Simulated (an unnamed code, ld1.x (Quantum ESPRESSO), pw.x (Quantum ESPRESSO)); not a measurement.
**From atom to crystal: TM potential for Rb**

ld1.x (Quantum ESPRESSO) 7.5 input, shortened:

```
&input
   title='Rb', zed=37., rel=1, dft='PBE', iswitch=3,
   config='[Kr] 4d-2 5s1 5p0'
 /
 &inputp
   pseudotype=2, tm=.true., lloc=-1, rcloc=3.00,
   nlcc=.false.
 /
3
5S  1  0   1.00   0.00  3.35  3.35  0.0
5P  2  1   0.00   0.00  3.85  3.85  0.0
4D  3  2  -2.00   0.35  3.25  3.25  0.0
 &test
   configts(1)='5s1 5p0'
 /
```

Atomic tests: cutoffs needed: 6 Ry and 6 Ry (the cutoffs (Ry, on a coarse ladder) from which the occupation-weighted sum of valence levels, in a spherical-Bessel basis at the reference potential, stays within 10 and 1 mRy of its value at 400 Ry); ghost test: ghost state, extra bound levels that the all-electron valence spectrum of the same l lacks: s at -2.45 eV; a true bound ghost makes a file unfit for plane-wave use (spherical-Bessel basis up to 400 Ry, 20 bohr box); configuration tests: 1 of 2 tests not solved or not reliable.

Crystal test: diamond Rb in pw.x 7.5, no spin, 8³ k-points, Fermi–Dirac smearing 0.01 Ry, cutoffs 35/140 Ry. The reference is all-electron LAPW (unnamed code) with the same functional, mesh and smearing; V0 and B0 come from Birch–Murnaghan fits to the pressures at five volumes. Errors are pseudo minus all-electron; Δ is the rms difference of the E(V) curves that follow from these fits, minima aligned, over ±6 % about the mean V0. Mesh and smearing are coarse, so the numbers serve the comparison and aren't converged zero-temperature values; the lattice is a test structure that the element need not adopt.

All-electron: a0 = 10.418 Å (V0 = 141.33 Å³/atom), B0 = 0.9 GPa.

Question: How far does the potential miss the all-electron equation of state?

Answer: mean pressure error (GPa): +0.01; a0 (Å): 10.489; a0 error (%): +0.68; B0 error (%): -66.1; Δ (meV/atom): 0.6. This is a poor potential for the solid. Note: ghost state, extra bound levels that the all-electron valence spectrum of the same l lacks: s at -2.45 eV. A true bound ghost makes a file unfit for plane-wave use. Atomic configuration tests: 1 of 2 tests not solved or not reliable.

| V (Å³/atom) | P all-electron (GPa) | P pseudo (GPa) |
| --- | --- | --- |
| 134.625 | 0.05 | 0.02 |
| 138.168 | 0.02 | 0.01 |
| 141.711 | -0.00 | 0.01 |
| 145.254 | -0.02 | -0.00 |
| 148.797 | -0.04 | -0.01 |

Question: At the middle volume, how do free energy and pressure move when the wave cutoff is lowered (ecutrho kept at four times it)?

Answer:

```csv
cutoff (Ry),shift of F (meV/atom),shift of P (GPa)
16,+1.3,+0.00
21,+0.8,+0.00
28,+0.6,+0.00
```

Input at the middle volume:

```
&control
  calculation='scf', prefix='x', pseudo_dir='./', outdir='./tmp', tstress=.true., disk_io='none'
/
&system
  ibrav=0, nat=2, ntyp=1, ecutwfc=35, ecutrho=140, nbnd=8,
  occupations='smearing', smearing='fd', degauss=0.01
/
&electrons
  conv_thr=1e-09, mixing_beta=0.4, electron_maxstep=70
/
ATOMIC_SPECIES
Rb 1.0 Rb.UPF
CELL_PARAMETERS angstrom
  0.00000000 5.21356174 5.21356174
  5.21356174 0.00000000 5.21356174
  5.21356174 5.21356174 0.00000000
ATOMIC_POSITIONS crystal
Rb 0.0000 0.0000 0.0000
Rb 0.2500 0.2500 0.2500
K_POINTS automatic
8 8 8 0 0 0
```

```bash
pw.x < Rb.scf.in > Rb.scf.out
```

Lines of the output:

```
Message from routine setup:
     using ibrav=0 with symmetry is DISCOURAGED, use correct ibrav instead
     lattice parameter (alat)  =      13.9331  a.u.
     unit-cell volume          =    1912.6265 (a.u.)^3
     number of electrons       =         2.00
     number of Kohn-Sham states=            8
     kinetic-energy cutoff     =      35.0000  Ry
     charge density cutoff     =     140.0000  Ry
     scf convergence threshold =      1.0E-09
     Exchange-correlation= PBE
     number of k points=    29  Fermi-Dirac smearing, width (Ry)=  0.0100
     iteration #  1     ecut=    35.00 Ry     beta= 0.40
     total energy              =      -0.87268413 Ry
     estimated scf accuracy    <       0.23081306 Ry
     iteration #  2     ecut=    35.00 Ry     beta= 0.40
     negative rho (up, down):  3.297E-01 0.000E+00
     total energy              =      -1.70566133 Ry
     estimated scf accuracy    <       0.82300804 Ry
     iteration #  3     ecut=    35.00 Ry     beta= 0.40
     total energy              =      -0.67631497 Ry
     estimated scf accuracy    <       1.75026536 Ry
     iteration #  4     ecut=    35.00 Ry     beta= 0.40
     negative rho (up, down):  7.077E-01 0.000E+00
     total energy              =      -2.44266095 Ry
     estimated scf accuracy    <       0.96757189 Ry
     iteration #  5     ecut=    35.00 Ry     beta= 0.40
     negative rho (up, down):  9.531E-02 0.000E+00
     total energy              =      -1.47716576 Ry
     estimated scf accuracy    <       2.51881014 Ry
     iteration #  6     ecut=    35.00 Ry     beta= 0.40
     negative rho (up, down):  1.001E+00 0.000E+00
     total energy              =      -2.95204438 Ry
     estimated scf accuracy    <       1.54546030 Ry
     iteration #  7     ecut=    35.00 Ry     beta= 0.40
     negative rho (up, down):  2.946E-01 0.000E+00
     total energy              =      -1.71891879 Ry
     estimated scf accuracy    <       3.07787358 Ry
     iteration #  8     ecut=    35.00 Ry     beta= 0.40
     negative rho (up, down):  2.914E-01 0.000E+00
     total energy              =      -1.71165477 Ry
     estimated scf accuracy    <       1.72921635 Ry
     [... 36 iterations left out ...]
     iteration # 45     ecut=    35.00 Ry     beta= 0.40
     total energy              =      -0.86579151 Ry
     estimated scf accuracy    <       0.00001974 Ry
     iteration # 46     ecut=    35.00 Ry     beta= 0.40
     total energy              =      -0.86580491 Ry
     estimated scf accuracy    <       0.00001115 Ry
     iteration # 47     ecut=    35.00 Ry     beta= 0.40
     total energy              =      -0.86580901 Ry
     estimated scf accuracy    <       0.00000203 Ry
     iteration # 48     ecut=    35.00 Ry     beta= 0.40
     total energy              =      -0.86580926 Ry
     estimated scf accuracy    <       0.00000090 Ry
     iteration # 49     ecut=    35.00 Ry     beta= 0.40
     total energy              =      -0.86580940 Ry
     estimated scf accuracy    <       0.00000010 Ry
     iteration # 50     ecut=    35.00 Ry     beta= 0.40
     total energy              =      -0.86580941 Ry
     estimated scf accuracy    <          7.5E-09 Ry
     iteration # 51     ecut=    35.00 Ry     beta= 0.40
     total energy              =      -0.86580941 Ry
     estimated scf accuracy    <          2.1E-09 Ry
     iteration # 52     ecut=    35.00 Ry     beta= 0.40
     the Fermi energy is    -1.1169 ev
!    total energy              =      -0.86580941 Ry
     estimated scf accuracy    <          3.8E-12 Ry
     smearing contrib. (-TS)   =      -0.02971181 Ry
     The total energy is F=E-TS. E is the sum of the following terms:
     one-electron contribution =       0.19602844 Ry
     hartree contribution      =       0.35405957 Ry
     xc contribution           =      -0.83942487 Ry
     ewald contribution        =      -0.54676074 Ry
     convergence has been achieved in  52 iterations
          total   stress  (Ry/bohr**3)                   (kbar)     P=        0.06
     Message from routine punch:
     Nothing written, as per user request (disk_io='none')
```

The run at the middle volume (29 k-points, 52 iterations) took about 2.2 min on one core of a shared host (Neoverse-V2, 96 threads, 742 GiB, load 57).
